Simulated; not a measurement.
The elements of this relaxed trial crystal are hidden behind letters.

```
lattice vectors (Å)
   4.7237    0.0000    0.0000
   0.0000    4.7237    0.0000
   0.0000    0.0000    4.7237
fractional positions
X 0.0000 0.5000 0.0000
X 0.0000 0.0000 0.5000
X 0.5000 0.0000 0.0000
Z 0.5000 0.0000 0.5000
Z 0.5000 0.5000 0.0000
Z 0.0000 0.5000 0.5000
```

Theory: DFT PBE, scalar-relativistic, plane waves, PAW. Plane waves to 420 eV, an 8×8×8 mesh through Γ for the 6-atom cell and 0.10 eV Gaussian smearing; no spin polarisation.

* Space group: Pm-3m (No. 221)
* Conventional cell: a = 4.724 Å
* Volume per atom: 17.57 Å³
* Density: 2.65 g/cm³
* Energy over the elements: −1.77 eV/atom
* Gap on the 8×8×8 mesh of the 6-atom cell: 0 eV (a metal)

Energies are uncorrected and count from the elements' standard states at the same level.

Task: X is an s-block element of period 4 and Z is a p-block element of period 2. Which elements are they?

Result: X = Ca, Z = O, so the formula is CaO. Density times volume gives a mean mass of 2.65 × 17.57/1.6605 = 28.0 u per atom, and this set has 28.0 u. Among the elements that the hints allow, noble gases aside, only these give it. Ca has 4 O at 2.36 Å; around O lie 4 Ca at 2.36 Å.

The cell is a metal run without spin; a magnetic state may lie lower. Symmetry constrained the relaxation, so the result can be a saddle point. Another cell of CaO relaxed alike, in P-6m2, lies 0.92 eV/atom lower, so this cell isn't the stable form at this level.

Wall time of the runs, where recorded: PBE single point (6 atoms), 1.9 s; PBE cell relaxation (3 runs, 2 to 6 atoms), 4.1 to 22 s each. They ran on one thread of Arm Neoverse V1 or Arm Neoverse V2. Launch command: `dft run input.yaml --threads 1 --pin off --max-ram 2048MiB --backend cpu --events-out ev --progress --plain --runs-dir out`. The times give a sense of scale, and aren't a controlled comparison. The hosts were shared with other jobs. The program was a development build.
